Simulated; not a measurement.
The calculation used DFT PBE, scalar-relativistic, plane waves, PAW. Settings: cutoff 420 eV, Γ-centred meshes spaced at most about 0.3 Å⁻¹, and about 0.25 Å⁻¹ or finer for metals (2π included), Gaussian smearing. No spin polarisation.

All energies are static (0 K, no zero-point motion).

**Question.** Order these relaxed structures of GeCl5 by energy, lowest first, with the energy over the lowest of them.
A.

```
Ge Cl
1.0
     4.93976    0.00000    0.00000
     0.00000    4.93976    0.00000
     0.00000    0.00000    6.81518
Ge Cl
1 5
Direct
  0.50000 0.50000 0.00000
  0.00000 0.50000 0.18901
  0.50000 0.00000 0.18901
  0.00000 0.50000 0.81098
  0.50000 0.00000 0.81098
  0.00000 0.00000 0.50000
```

B.

```
Ge Cl
1.0
     4.60877    0.00000    0.00000
    -2.30438    3.99131    0.00000
     0.00000    0.00000   10.60088
Ge Cl
1 5
Direct
  0.00000 0.00000 0.00000
  0.00000 0.00000 0.50000
  0.33333 0.66667 0.50000
  0.00000 0.00000 0.78816
  0.00000 0.00000 0.21184
  0.33333 0.66667 0.00000
```

**Answer.** B (0 meV/atom), A (237 meV/atom). Forms: B P-6m2; A P4/mmm. Counting Cl atoms around Ge (those within 1.25 times the shortest such distance or 1.15 times the sum of covalent radii, 1.27 where that leaves under three; a plus sign parts nearer from farther groups; the shortest distance is added where it exceeds 1.18 times the sum of covalent radii): B has Ge 2+3; A has Ge 8 from 2.8 Å. Both come from invented guesses. The lowest form computed isn't among them: it has space group P-3m1 (No. 164), 48.4 Å³/atom and lies 0.63 eV/atom below the best shown.

No dispersion correction is applied, so the spacing and binding between layers, chains or molecules are poorly described (P-6m2, P4/mmm), and this can change margins and order among such cells. In P-6m2, P4/mmm an odd number of electrons in the primitive cell allows no gap without spin; a larger cell or a magnetic state could open one. A magnetic state wasn't ruled out in cells without spin, among them P-6m2, P4/mmm. Cells relaxed within their symmetry can be saddle points. Some types were kept out of the candidates beforehand, so the set may lack a known form.
